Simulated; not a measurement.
**ThTe in the CsCl-type structure**

Level of theory: DFT, PBE with spin–orbit coupling, two-component spinors; plane waves to 420 eV with PAW datasets, Γ-centred 10×10×10 mesh, 0.05 eV Gaussian smearing; PAW files: the program's generated set soft_2.

```
Th Te
1.0
     3.85268    0.00000    0.00000
     0.00000    3.85268    0.00000
     0.00000    0.00000    3.85268
Th Te
1 1
Direct
  0.00000 0.00000 0.00000
  0.50000 0.50000 0.50000
```

The start was a prototype's sites filled with these elements; the Crystallography Open Database holds the compound in this structure.

Problem. Which orbitals carry the states at the Fermi level, and how many states are there?

Solution. Within 0.1 eV of it: Th 6d 57 %, Th 5f 26 %, Th 7s 12 % (shares among the projected shells). The density of states at the Fermi level is about 0.96 states/eV per cell, averaged over 0.3 eV.

Density of states (tetrahedra, averaged over 0.5 eV; states/eV per cell of 2 atoms; energy in eV from the Fermi level; projections on Löwdin-orthogonalised atomic orbitals, summed over sites):

```tsv
E	total	Th 5f j=7/2	Th 6d	Th 5f j=5/2	Te 5p	Th 7s
-5.60	0.9	0.0	0.2	0.0	0.5	0.1
-5.10	2.3	0.0	0.6	0.0	1.4	0.2
-4.60	1.5	0.0	0.4	0.0	1.0	0.1
-4.10	1.5	0.0	0.3	0.0	1.0	0.0
-3.60	1.5	0.0	0.3	0.0	1.0	0.0
-3.10	1.3	0.0	0.3	0.0	0.8	0.0
-2.60	2.2	0.1	0.5	0.1	1.5	0.0
-2.10	0.6	0.0	0.1	0.0	0.4	0.0
-1.60	0.3	0.0	0.2	0.0	0.0	0.0
-1.10	1.0	0.0	0.8	0.0	0.1	0.1
-0.60	1.8	0.1	1.4	0.1	0.1	0.1
-0.10	1.1	0.1	0.7	0.1	0.0	0.1
0.40	1.8	0.3	0.7	0.6	0.0	0.1
0.90	5.1	0.9	1.1	2.5	0.1	0.1
1.40	7.6	2.0	1.3	3.8	0.1	0.0
1.90	5.4	2.2	0.7	2.1	0.1	0.0
2.40	10.7	7.2	1.2	1.8	0.2	0.1
2.90	3.9	1.5	1.5	0.3	0.1	0.1
3.40	1.5	0.3	0.8	0.1	0.2	0.0
```

A formal count (Th⁴⁺, Te²⁻) leaves 2 electrons a formula unit beyond the anions' closed shells. They go into the bands above the anion p states, which fits the metal found.

Run time: the run behind this (2 atoms in its input, 2 SCF iterations) took 24 s (wall time) on 4 threads of Intel Xeon Platinum 8488C (Sapphire Rapids), with a peak memory of 0.91 GiB. Command: `dft run input.yaml --threads 4 --pin off --max-ram 8192MiB --backend cpu --events-out ev --progress --plain --runs-dir out`. The host was shared, and the program was a development build.
